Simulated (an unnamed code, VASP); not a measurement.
## One calculation of BP, two programs

```xyz
8
Lattice="0.0000 5.4277 3.2135 3.2074 0.0000 3.2135 3.2074 5.4277 0.0000" Properties=species:S:1:pos:R:3 pbc="T T T"
B     4.0194   10.5028    4.4264
B     5.6030    5.7802    4.4264
B     2.4157    3.0663    2.8197
B     3.9992    7.7890    2.8197
P     3.7767    8.5577    4.6352
P     5.8456    7.7253    4.6352
P     2.1730    5.0115    3.0284
P     4.2419    5.8438    3.0284
```

Alike in both runs: functional PBE; k mesh 4 × 4 × 4; occupations gaussian, width 0.1 eV; no spin polarisation.

The unnamed code relaxed the structure, and its values are those at the end. VASP's run is a single point on that final structure, the one shown.

|  | VASP | unnamed code |
| --- | --- | --- |
| version | VASP 6.6.1 | unnamed code |
| potentials or method | VASP PAW PBE potentials, release 64 (B, P) | scalar-relativistic, plane waves, PAW |
| plane-wave cutoff (eV) | 520 | 420 |
| valence electrons in the cell | 32 | 32 |

The unnamed code gave:

| Quantity | Value |
| --- | --- |
| gap on the k mesh at the Fermi level (eV) | 1.17 |
| least direct gap on the mesh (eV) | 1.99 |
| pressure (GPa) | 0.0 |
| rms of the force components (eV/Å) | 0.003 |

Problem. Estimate VASP's values.

Solution. gap on the k mesh at the Fermi level (eV): 1.17; least direct gap on the mesh (eV): 1.99; pressure (GPa): -0.2; rms of the force components (eV/Å): 0.011.

A k mesh can miss the band edges.

How long it took:

|  | unnamed code | VASP |
| --- | --- | --- |
| wall time | 131 s | not given |
| run on | 1 thread | 1 core |
| processor | Arm Neoverse N1 | Intel Xeon 6975P-C (Granite Rapids) |
| launch command | `dft run input.yaml --threads 1 --pin off --max-ram 2560MiB --backend cpu --events-out ev --progress --plain --runs-dir out` | `mpirun -np 1 vasp_std > vasp.out` |

Each time is that of a single run on a shared host, so it is rough. The unnamed code's time covers its whole relaxation, of 14 steps. The unnamed code was a development build. These times show the scale of the cost.
